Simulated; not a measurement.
# ZrTi₃C₄: competing structures

The calculation used an electronic-structure code, DFT PBE, scalar-relativistic, plane waves, PAW. All cells share a 420 eV cutoff and Γ-centred k meshes spaced at most about 0.3 Å⁻¹ (about 0.25 or finer for metals, 2π included). No spin polarisation.

Energies over the elements count from the elements' standard structures at the same level, with no fitted energy shifts.

These are static total energies at zero pressure. Larger cells and other orderings weren't all tried, so the list isn't exhaustive. The k mesh leaves some 4 meV/atom of noise in the energy of each metallic cell. The reference form of C is held partly by dispersion forces, which this level lacks.

Invented guesses were relaxed alike, and ends that match in structure were merged. ΔE counts from the first row. Coordination counts C atoms around Ti and Zr (those within 1.25 times the shortest such distance or 1.15 times the sum of covalent radii, 1.27 where that leaves under three). The ends were matched against large subsets of the Crystallography Open Database and the Materials Project, so a missing match doesn't prove that a structure is unreported.

```
#                          reached from  type and space group  atoms  Å³/atom  coordination  ΔE (meV/atom)  gap on mesh (eV)  in databases                                                checks
1  Zr and Ti ordered on rock salt sites         Cmmm (No. 65)      8     10.9    Zr 6, Ti 6              0              0.00      no match                                                     -
2  Zr and Ti ordered on rock salt sites         Pmmm (No. 47)      8     10.9    Zr 6, Ti 6              5              0.00      no match                                                     -
3  Zr and Ti ordered on rock salt sites      P4/mmm (No. 123)      8     11.0    Zr 6, Ti 6             11              0.00      no match                   no imaginary mode on a 2×2×1 q mesh
4  Zr and Ti ordered on rock salt sites      I4/mmm (No. 139)      8     11.0    Zr 6, Ti 6             13              0.00      no match                                                     -
5  Zr and Ti ordered on rock salt sites       Pm-3m (No. 221)      8     11.0    Zr 6, Ti 6             21              0.00      no match  no imaginary mode at Γ (other wave vectors untested)
```

The first two are tied within the noise. The first: Space group Cmmm (No. 65), orthorhombic, a = 6.273 Å, b = 8.867 Å, c = 3.143 Å. Around Zr lie 6 C at 2.27 Å, 10 Ti at 3.14 Å and 2 Zr at 3.14 Å; around Ti on a site of symmetry mmm lie 6 C at 2.17 Å, 2 Zr at 3.14 Å and 10 Ti at 3.14 Å; Ti on a site of symmetry 2/m is surrounded by 6 C at 2.22 Å, 8 Ti at 3.14 Å and 4 Zr at 3.14 Å; around C on a site of symmetry m2m lie 5 Ti at 2.17–2.22 Å and 1 Zr at 2.27 Å; around C on a site of symmetry 2mm lie 4 Ti at 2.17–2.22 Å and 2 Zr at 2.27 Å. Its energy over the elements is −0.78 eV/atom. It lies below the elements, which doesn't yet make it stable against other compounds or structures. An observed structure of this formula, if there is one, may be missing.

Space group Cmmm (No. 65). a = 6.273 Å, b = 8.867 Å, c = 3.143 Å, α = 90.00°, β = 90.00°, γ = 90.00°
```csv
atom,site,symmetry,x,y,z
Zr,2b,mmm,0.5000,0.0000,0.0000
Ti,2a,mmm,0.0000,0.0000,0.0000
Ti,4f,..2/m,0.2500,0.2500,0.5000
C,4i,m2m,0.5000,0.7444,0.0000
C,4h,2mm,0.7614,0.0000,0.5000
```

The second: Space group Pmmm (No. 47), orthorhombic, a = 3.138 Å, b = 4.447 Å, c = 6.275 Å. Around Zr lie 6 C at 2.22–2.28 Å, 10 Ti at 3.14–3.16 Å and 2 Zr at 3.14 Å; Ti on a site of symmetry mm2 is surrounded by 6 C at 2.19–2.24 Å, 8 Ti at 3.06–3.21 Å and 4 Zr at 3.16 Å; Ti on a site of symmetry mmm is surrounded by 6 C at 2.16–2.22 Å, 10 Ti at 3.12–3.14 Å and 2 Zr at 3.14 Å; around C on a site of symmetry mm2 lie 4 Ti at 2.16–2.22 Å and 2 Zr at 2.28 Å; 2 more sites not described. Counting C atoms around Ti and Zr, the first and the second both have Zr 6, Ti 6. Shaken at random and relaxed again, row 1 came back. Shaken at random and relaxed again, row 4 came back. Cells without such a test can be saddle points.
